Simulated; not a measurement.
An ordered 4-atom cell of SnTe2Pb on the rocksalt lattice (P4/mmm) at its r2SCAN geometry, run in a PAW code at 2 levels of theory. All values are calculated for a non-magnetic cell, which may be hypothetical.

The r2SCAN input:
```yaml
crystal:
  lattice:
    - [4.563097993, 0.0, 0.0]
    - [0.0, 4.563097993, 0.0]
    - [0.0, 0.0, 6.4695278914]
  atoms:
    - { symbol: Sn, position: [0.0, 0.0, 0.0] }
    - { symbol: Te, position: [0.0, 0.0, 0.5] }
    - { symbol: Pb, position: [0.5, 0.5, 0.5] }
    - { symbol: Te, position: [0.5, 0.5, 0.0] }
kpoints:
  mp_grid: { grid: [6, 6, 4] }
  band_path:
    path:
      - [0.0, 0.0, 0.0]
      - [0.0, 0.5, 0.0]
      - [0.5, 0.5, 0.0]
      - [0.0, 0.0, 0.5]
      - [0.0, 0.5, 0.5]
      - [0.5, 0.5, 0.5]
    npoints: 1
hamiltonian:
  xc: r2scan
scf:
  occupations: { method: fermi_dirac, width: 0.02 }
  n_extra_bands: 5
output:
  forces: true
  stress: true
  eigenvalues: true
```

Main results, then, where recorded, the levels near the gap in eV from the Fermi energy (columns number the bands from 0), one row a point of the path (Γ, X, M, Z, R, A):
```
Crystal: 4 atoms, lattice volume = 134.708 Å³
Symmetry: 16 space group operations
Space group: P4/mmm (ITA 123)
```
```
Basis set: ecut = 500 eV, 3419 PW (Γ)
k-points: 30 of 144
SCF converged after 6 iterations
Free energy (F): -31950.640699 eV
Internal energy: -31950.640672 eV  (E = F + TS)
E sigma→0 (E₀):  -31950.640686 eV
Entropy (-TS):   -0.000027 eV (-0.007 meV/atom)
Fermi energy:    9.049514 eV
--- Stress (GPa, compression-positive) ---
       -0.007461       0.000000       0.000000
        0.000000      -0.007461       0.000000
        0.000000       0.000000      -0.009250
  P = ⅓ Tr σ = -0.0081 GPa (-0.081 kbar)
```
```tsv
band_26	band_27	band_28	band_29	band_30	band_31	band_32
-3.784	-2.320	-2.320	-2.295	2.670	3.337	3.388
-2.131	-2.002	-1.433	-1.078	0.820	0.944	1.124
-3.802	-3.802	-3.793	-3.757	2.668	2.668	4.656
-3.119	-3.119	-2.321	-2.103	1.759	2.079	3.336
-1.836	-1.825	-0.812	-0.113	0.117	0.147	0.333
-4.774	-4.774	-1.251	-1.084	0.778	1.096	4.719
```

r2SCAN gives a direct gap of 0.23 eV at R.

Problem. In the first input these blocks are replaced (the band path and keys that only write files left aside):
```yaml
kpoints:
  mp_grid: { grid: [4, 4, 4] }
hamiltonian:
  xc: hse06
```
What comes out?

Solution.
```
Basis set: ecut = 420 eV, 2661 PW (Γ)
k-points: 18 of 64
Exchange kernel: α = 0.2500, screened, ω = 0.2079 Å⁻¹, Wigner–Seitz truncation, v(0) = 1044.2334 eV·Å³, q-mesh 4×4×4
hybrid outer 1: dexx = +1.253e-2 eV, tail = 1.63e-4 eV
hybrid outer 2: dexx = +8.934e-7 eV, tail = 3.60e-8 eV, Δε = 3.67e-3 eV
hybrid SCF converged: 2 outer / 10 inner (+8 warm-up)
Free energy (F): -31908.495067 eV
Fermi energy:    8.965208 eV
--- Stress (GPa, compression-positive) ---
       -0.211992       0.000000       0.000000
        0.000000      -0.211992       0.000000
        0.000000       0.000000      -0.588570
  P = ⅓ Tr σ = -0.3375 GPa (-3.375 kbar)
```
```tsv
band_26	band_27	band_28	band_29	band_30	band_31	band_32
-4.033	-2.442	-2.442	-2.415	2.706	3.689	3.740
-2.266	-2.138	-1.515	-1.169	1.050	1.082	1.330
-4.056	-4.056	-4.031	-4.018	2.712	2.712	5.050
-3.325	-3.325	-2.459	-2.242	1.989	2.279	3.387
-1.971	-1.960	-0.866	-0.181	0.183	0.226	0.532
-5.140	-5.140	-1.329	-1.159	0.984	1.271	4.917
```
The HSE06 gap is direct at R: 0.36 eV. The mean pressure at these positions is -0.3 GPa, compression counted positive. The stress of a hybrid is loosely converged here.

The hybrids run on coarser meshes, which limits their stresses and small splittings of levels.

Totals of different functionals can't be compared.

Spin-orbit coupling is left out; in compounds of Pb, Bi, Tl or Hg it can lower a gap by up to about 1 eV, split its edges or invert the bands.

The meshes of the hybrids are coarse, so their gaps aren't converged to the digits shown.

Time and hardware: 5 timed runs behind this (inputs of 4 atoms) took 9.9 s to 3.2 min of wall time each (median 28 s), on 2 threads (processor not recorded). Of these: r2SCAN single point, 14 s; r2SCAN relaxation, 36 s; HSE06 single point, 3.2 min. This isn't a like-for-like benchmark. The program was a development build.
